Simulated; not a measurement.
Write the native input for the program that does the following.

```yaml
Task: band structure
Functional: r2SCAN
Potentials_or_basis: all-electron LAPW, scalar-relativistic
Cutoff: 394 eV (chosen from the basis error)
Basis_error_allowed: 0.002 eV/atom
k_mesh: 9 × 6 × 5
Occupations: fermi-dirac, width 0.05 eV
Spin: no spin polarisation
```

SnO2:

```
Sn O
1.0
     3.02327    0.00000    0.00000
     0.00000    4.96468    0.00000
     0.00000    0.00000    5.97696
Sn O
1 2
Direct
  0.50000 0.50000 0.00000
  0.00000 0.50000 0.77572
  0.00000 0.50000 0.22428
```

The cell was built by a generator and needn't be a form met in nature.

The input as run:

input.yaml

```yaml
crystal:
  lattice:
    - [3.02327, 0.0, 0.0]
    - [0.0, 4.96468, 0.0]
    - [0.0, 0.0, 5.97696]
  atoms:
    - { symbol: Sn, position: [0.5, 0.5, 0.0] }
    - { symbol: O, position: [0.0, 0.5, 0.77572] }
    - { symbol: O, position: [0.0, 0.5, 0.22428] }
kpoints:
  mp_grid: { grid: [9, 6, 5] }
  band_path:
    path:
      - [0.0, 0.0, 0.0]
      - [0.5, 0.0, 0.0]
      - [0.5, 0.5, 0.0]
      - [0.0, 0.5, 0.0]
      - [0.0, 0.0, 0.0]
      - [0.0, 0.0, 0.5]
      - [0.5, 0.0, 0.5]
      - [0.5, 0.5, 0.5]
    npoints: 8
scf:
  occupations: { method: fermi_dirac, width: 0.05 }
hamiltonian:
  xc: r2scan
  pseudopotentials: { kind: all_electron, lapw: { basis_error: 0.002 } }
output:
  forces: true
  stress: true
  eigenvalues: true
```

Potentials or basis: all-electron LAPW, scalar-relativistic.

The run is started by

```bash
$ dft run input.yaml --threads 2 --pin off --max-ram 6144MiB --backend cpu --events-out ev --progress --plain --runs-dir out
```

Results of the run:

The pressure is -1.9 GPa. The largest force is 0.621 eV/Å. The band gap on the k mesh is 1.63 eV, indirect (least direct gap 2.16 eV). The band gap along the path is 1.61 eV, indirect (least direct gap 2.16 eV).

Caveat: spin-orbit coupling is left out, which moves the levels of the heavy elements.

Wall time 41 s on 2 threads of Arm Neoverse V2 (shared host), peak memory 0.76 GiB.
